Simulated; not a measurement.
Method: DFT PBE, scalar-relativistic, plane waves, PAW. Settings: cutoff 420 eV, Γ-centred meshes spaced at most about 0.3 Å⁻¹, and about 0.25 Å⁻¹ or finer for metals (2π included), Gaussian smearing. Collinear spin in cells that started with moments and kept them past the coarse steps, no spin elsewhere.

Temperature and zero-point effects are left out.

Two relaxed structures of RuF₅:

1. (site moments Ru 2.7; F 0.3 (×4), 0.1 μB)

Space group P6/mmm (No. 191). a = 4.195 Å, b = 4.195 Å, c = 4.068 Å, α = 90.00°, β = 90.00°, γ = 120.00°
| atom | site | symmetry | x | y | z |
| --- | --- | --- | --- | --- | --- |
| Ru | 1a | 6/mmm | 0.0000 | 0.0000 | 0.0000 |
| F | 4h | 3m. | 0.3333 | 0.6667 | 0.7541 |
| F | 1b | 6/mmm | 0.0000 | 0.0000 | 0.5000 |

2. (site moments Ru 3.8; F 0.3, -0.4 (×4) μB)

Space group F-43m (No. 216). a = 6.295 Å, b = 6.295 Å, c = 6.295 Å, α = 90.00°, β = 90.00°, γ = 90.00°
```tsv
atom	site	symmetry	x	y	z
Ru	4a	-43m	0.0000	0.0000	0.0000
F	4c	-43m	0.2500	0.2500	0.2500
F	16e	.3m	0.1257	0.3743	0.8743
```

Task: Which form is favoured at zero pressure, and by what margin per atom?

Result: Cell 1 is lower, by 0.33 eV/atom. Cell 1 has space group P6/mmm (No. 191), 10.3 Å³/atom and no gap on its mesh; cell 2 has space group F-43m (No. 216), 10.4 Å³/atom and no gap. Counting F atoms around Ru (those within 1.25 times the shortest such distance or 1.15 times the sum of covalent radii, 1.27 where that leaves under three; the shortest distance is added where it exceeds 1.18 times the sum of covalent radii), cell 1 has Ru 2 and cell 2 has Ru 16 from 2.6 Å. In cell 1, Ru is surrounded by 2 F at 2.03 Å and 12 F at 2.62 Å; F on a site of symmetry 3m has 2 F at 2.00–2.07 Å, 3 F at 2.42 Å, 3 Ru at 2.62 Å and 3 F at 2.63 Å; F on a site of symmetry 6/mmm has 2 Ru at 2.03 Å and 12 F at 2.63 Å. In cell 2, around Ru lie 16 F at 2.61–2.73 Å; around F on a site of symmetry -43m lie 12 F at 2.61 Å and 4 Ru at 2.73 Å; F on a site of symmetry 3m has 6 F at 2.21–2.24 Å, 3 Ru at 2.61 Å and 3 F at 2.61 Å. Both come from invented guesses. A third cell relaxed alike, in P6/mmm, lies 0.71 eV/atom below the lower of the two. The part of the Crystallography Open Database at hand lists RuF5 in space group No. 14, which no cell shown has.

No dispersion correction is applied, so the spacing and binding between layers, chains or molecules are poorly described (P6/mmm), and this can change margins and order among such cells. The magnetic state reached may not be the lowest. Cells relaxed within their symmetry can be saddle points. Some candidate types were left out of the draw beforehand, so a known form may be missing.

Time and hardware: 3 of the runs behind this (PBE cell relaxation; inputs of 6 atoms) needed 93 s to 8.2 min of wall time each, on one thread of Arm Neoverse V1. Launch command: `dft run input.yaml --threads 1 --pin off --max-ram 2560MiB --backend cpu --events-out ev --progress --plain --runs-dir out`. The hosts were shared, so the times are rough. The program was a development build.
